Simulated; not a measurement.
The calculation used an electronic-structure code, DFT PBE, scalar-relativistic, plane waves, PAW. Settings: cutoff 420 eV, Γ-centred meshes spaced at most about 0.3 Å⁻¹, and about 0.25 Å⁻¹ or finer for metals (2π included), Gaussian smearing. No spin polarisation.

These are static total energies at zero pressure.

Two relaxed structures of Li3Si2N:

A.

```
CELL_PARAMETERS angstrom
5.13371 0.00000 0.00000
-2.56686 4.44592 0.00000
0.00000 0.00000 5.96360
ATOMIC_POSITIONS crystal
Li 0.47203 0.00000 0.50000
Li 0.00000 0.47203 0.50000
Li 0.52797 0.52797 0.50000
Si 0.00000 0.00000 0.72108
Si 0.00000 0.00000 0.27892
N 0.00000 0.00000 0.00000
```

B.

```
CELL_PARAMETERS angstrom
2.52859 1.45988 3.19825
-2.52859 1.45988 3.19825
0.00000 -2.91977 3.19825
ATOMIC_POSITIONS crystal
Li 0.50000 0.00000 0.00000
Li 0.00000 0.50000 0.00000
Li 0.00000 0.00000 0.50000
Si 0.62316 0.62316 0.62316
Si 0.37684 0.37684 0.37684
N 0.00000 0.00000 0.00000
```

Problem. Which would you expect to be lower, and how large is the difference?

Solution. B is lower, by 14 meV/atom. A has space group P-62m (No. 189), 22.7 Å³/atom and no gap on its mesh; B has space group R-3m (No. 166), 11.8 Å³/atom and no gap. Counting Li or Si atoms around N (for each partner element, those within 1.25 times its shortest distance or 1.15 times the sum of covalent radii, where it is the nearest in units of that sum or under 1.3), A has N 2 and B has N 6. B holds Si–Si pairs (shortest 2.36 Å); in A the shortest Si–Si distance is 2.64 Å, near bonding range too. The denser one is the lower, and pressure would at first widen the difference. Even the lower one lies +0.20 eV/atom against the reference forms of the elements (uncorrected), so neither is stable at this level. Both come from invented guesses. The lowest form computed isn't among them: it has space group R-3m (No. 166), 12.9 Å³/atom and lies 259 meV/atom below the best shown.

For metals, differences of a few meV/atom aren't resolved. Cells relaxed within their symmetry can be saddle points. Some structure types and database cells were kept out of the candidates from the start, so a known form may be missing.
